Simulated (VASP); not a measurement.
The system is HfSiO4.

```
Hf Si O
1.0
    -3.51479    3.54394    3.09681
     3.51479   -3.54394    3.09681
     3.51479    3.54394   -3.09681
Hf Si O
2 2 8
Cartesian
  3.5148 1.7720 -0.7742
  0.0000 1.7720 3.8710
  3.5148 1.7720 2.3226
  0.0000 1.7720 0.7742
  3.5148 0.3898 1.3316
  3.5148 3.1541 1.3316
  0.0000 0.3898 1.7652
  0.0000 3.1541 1.7652
  1.3778 5.3159 0.3840
  2.1370 1.7720 3.4808
  2.1370 -1.7720 2.7128
  1.3778 1.7720 -0.3840
```

The cell was built by a generator and needn't be a form met in nature.

```yaml
Program: VASP 6.6.1
Task: relaxation of cell and atoms
Functional: PBE
Potentials_or_basis: VASP PAW PBE potentials, release 64 (Hf_pv, Si, O)
Cutoff: 520 eV
k_mesh: 3 × 3 × 3
Occupations: gaussian, width 0.15 eV
Spin: no spin polarisation
```

At the start: pressure -27.0 GPa; volume 12.86 Å³/atom.

**Question.** How do energy, volume and symmetry change on relaxing?

**Answer.** Over 15 steps the energy falls by 275.5 meV/atom and the volume is 10.97 Å³/atom (-14.7 %); space group I4_1/amd (No. 141, to 0.05 Å).

Step by step:
```csv
step,energy change (eV),largest force (eV/Å),pressure (GPa),volume (Å³)
1,0.0000,2.8248,-27.04,154.30
2,2.4686,9.3179,69.10,110.67
3,-2.8978,1.3853,-1.03,132.52
4,-2.9050,1.4409,0.22,131.84
5,-2.9056,1.4719,1.00,131.42
6,-3.1479,1.4250,1.09,130.46
7,-3.1480,1.3936,1.14,130.47
8,-3.2141,1.1526,0.15,130.94
9,-3.2430,0.4684,0.30,130.78
10,-3.2879,0.2857,0.40,131.15
11,-3.2880,0.2875,0.58,131.17
12,-3.3028,0.2452,-0.54,131.78
13,-3.3028,0.2550,-0.62,131.79
14,-3.3037,0.3024,-0.01,131.50
15,-3.3057,0.0730,-0.43,131.63
```

Final structure:
```
Hf Si O
1.0
    -3.30812    3.31030    3.00512
     3.30812   -3.31030    3.00512
     3.30812    3.31030   -3.00512
Hf Si O
2 2 8
Direct
  0.12557 0.37557 0.75000
  0.87443 0.62443 0.25000
  0.62493 0.87493 0.75000
  0.37507 0.12507 0.25000
  0.25865 0.69350 0.56515
  0.62835 0.69350 0.93485
  0.37165 0.30650 0.06515
  0.74135 0.30650 0.43485
  0.80633 0.24147 0.93514
  0.80633 0.87119 0.56486
  0.19367 0.75853 0.06486
  0.19367 0.12881 0.43514
```

Caveat: the k mesh is coarse (spacing up to 0.45 Å⁻¹), so the values aren't converged.

Time and hardware: the PBE cell relaxation behind this (12 atoms in its input) took 3.1 min on 2 MPI ranks of Intel Xeon Platinum 8488C (Sapphire Rapids). The command was `mpirun -np 2 vasp_std > vasp.out`. The host was shared, so the time is rough.
